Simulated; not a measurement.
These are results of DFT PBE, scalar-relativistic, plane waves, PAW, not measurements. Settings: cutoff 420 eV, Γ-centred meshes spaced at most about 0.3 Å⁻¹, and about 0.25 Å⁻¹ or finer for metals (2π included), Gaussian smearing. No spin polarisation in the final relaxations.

These are static total energies at zero pressure.

Two forms of YLu₂F were relaxed alike.

1.

```
CELL_PARAMETERS angstrom
3.06238 1.76806 3.86594
-3.06238 1.76806 3.86594
0.00000 -3.53613 3.86594
ATOMIC_POSITIONS crystal
Y 0.00000 0.00000 0.00000
Lu 0.67694 0.67694 0.67694
Lu 0.32306 0.32306 0.32306
F 0.50000 0.50000 0.50000
```

2.

```
CELL_PARAMETERS angstrom
3.34877 0.00000 0.00000
0.00000 3.34877 0.00000
0.00000 0.00000 8.67103
ATOMIC_POSITIONS crystal
Y 0.00000 0.00000 0.50000
Lu 0.50000 0.50000 0.21214
Lu 0.50000 0.50000 0.78786
F 0.00000 0.00000 0.00000
```

Task: Which form is favoured at zero pressure, and by what margin per atom?

Result: Cell 2 is lower, by 127 meV/atom. Cell 1 has space group R-3m (No. 166), 31.4 Å³/atom and no gap on its mesh; cell 2 has space group P4/mmm (No. 123), 24.3 Å³/atom and no gap. Counting Lu or Y atoms around F (for each partner element, those within 1.25 times its shortest distance or 1.15 times the sum of covalent radii, where it is the nearest in units of that sum or under 1.3; the shortest distance is added where it exceeds 1.18 times the sum of covalent radii), cell 1 has F 2 and cell 2 has F 8 from 3.0 Å. The denser one is the lower, and pressure would at first widen the difference. Both come from invented guesses.

A magnetic state wasn't ruled out in cells without spin, among them R-3m, P4/mmm. Cells relaxed within their symmetry can be saddle points.

Of two of the runs behind this (PBE cell relaxation; inputs of 4 atoms), the shorter took 4.2 min of wall time and the longer 6.8 min, on one thread of Arm Neoverse V1. Launch command: `dft run input.yaml --threads 1 --pin off --max-ram 2560MiB --backend cpu --events-out ev --progress --plain --runs-dir out`. The hosts were shared with other jobs. The program was a development build.
